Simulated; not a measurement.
**Formation energy of ReO3-type ScF3**

The computed numbers are results of PBE with spin–orbit coupling (two-component spinors) in a plane-wave PAW code at 420 eV, 6×6×6 k-mesh, Gaussian smearing of 0.05 eV; PAW files: the program's generated set soft_2.

The start was a prototype's sites filled with these elements; the Crystallography Open Database holds the compound in this structure. The ideal cubic cell shuts out tilts of the octahedra, which such structures often take.

The structure is cubic, space group Pm-3m (No. 221). Conventional cell: a = 4.063 Å, b = 4.063 Å, c = 4.063 Å, α = 90.00°, β = 90.00°, γ = 90.00°. Around Sc (site symmetry m-3m) lie 6 F at 2.03 Å. Around F (site symmetry 4/mmm) lie 2 Sc at 2.03 Å. (Neighbours are counted to 15 % beyond the shortest distance.)

The elements were computed in their standard states (gases as isolated molecules) with the same datasets, cutoff and functional. Total energies depend on the potentials used, so only differences within one code and one set of settings carry meaning.

Energy of the relaxed cell (4 atoms, smearing extrapolated to zero): -4568.523 eV. Elements, in eV/atom: Sc -2135.861, F -805.597.

Task: What is the formation energy?

Result: [-4568.523 − (1 × -2135.861 + 3 × -805.597)] / 4 = -3.97 eV/atom, or -383 kJ per mole of atoms.

The value is for 0 K, without zero-point energy and without any correction for the binding of gas molecules. Uncorrected semilocal values for oxides, chalcogenides and halides often miss by tenths of an eV an atom. A negative value shows stability against the elements alone, not against other compounds or structures.

Formal charges Sc³⁺, F⁻ balance and leave closed shells on every ion, so a band insulator is expected, and the gap is 6.13 eV.

Semilocal functionals underestimate band gaps, commonly by a third or more. The relaxed cell is 4 % larger in volume than the cell of this structure in the Crystallography Open Database (16.15 Å³/atom, 2014).

Run time: the run behind this (4 atoms in its input, 2 SCF iterations) took 34 s (wall time) on 4 threads of Arm Neoverse N1, with a peak memory of 0.69 GiB. Command: `dft run input.yaml --threads 4 --pin off --max-ram 7168MiB --backend cpu --events-out ev --progress --plain --runs-dir out`. The host was shared with other jobs. The program was a development build.
